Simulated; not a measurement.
Level of theory: DFT PBE, scalar-relativistic, plane waves, PAW. All cells share a 420 eV cutoff and Γ-centred k meshes spaced at most about 0.3 Å⁻¹ (about 0.25 or finer for metals, 2π included). No spin polarisation in the final relaxations.

All energies are static (0 K, no zero-point motion).

Compare these two cells of Ta2H3, each relaxed at this level.

1.

```
CELL_PARAMETERS angstrom
3.06336 0.00000 0.00000
-1.53168 2.65295 0.00000
0.00000 0.00000 5.36707
ATOMIC_POSITIONS crystal
Ta 0.66667 0.33333 0.76638
Ta 0.33333 0.66667 0.23362
H 0.66667 0.33333 0.39273
H 0.33333 0.66667 0.60727
H 0.00000 0.00000 0.00000
```

2.

```
CELL_PARAMETERS angstrom
3.02077 0.00000 0.00000
0.00000 3.02077 0.00000
0.00000 0.00000 4.72997
ATOMIC_POSITIONS crystal
Ta 0.50000 0.00000 0.25954
Ta 0.00000 0.50000 0.74046
H 0.00000 0.00000 0.00000
H 0.50000 0.00000 0.67847
H 0.00000 0.50000 0.32153
```

Question: Which form is favoured at zero pressure, and by what margin per atom?

Answer: Cell 1 is lower, by 60 meV/atom. Cell 1 has the La2O3 (A sesquioxide) type, space group P-3m1 (No. 164), 8.7 Å³/atom and no gap on its mesh; cell 2 has space group P-4m2 (No. 115), 8.6 Å³/atom and no gap. Counting H atoms around Ta (those within 1.25 times the shortest such distance or 1.15 times the sum of covalent radii, 1.27 where that leaves under three), cell 1 and cell 2 both have Ta 7. Both come from invented guesses.

These runs have no spin–orbit coupling, which can matter for Ta. With hydrogen, zero-point motion can shift such differences by 10 meV/atom or more. A magnetic state wasn't ruled out in cells without spin, among them P-3m1, P-4m2. Cells relaxed within their symmetry can be saddle points.

Cost: of two of the runs behind this (PBE cell relaxation; inputs of 5 atoms), the shorter took 29 s of wall time and the longer 75 s, on one thread of Arm Neoverse V1. Launch command: `dft run input.yaml --threads 1 --pin off --max-ram 2560MiB --backend cpu --events-out ev --progress --plain --runs-dir out`. The hosts were shared, so the times are rough. The program was a development build.
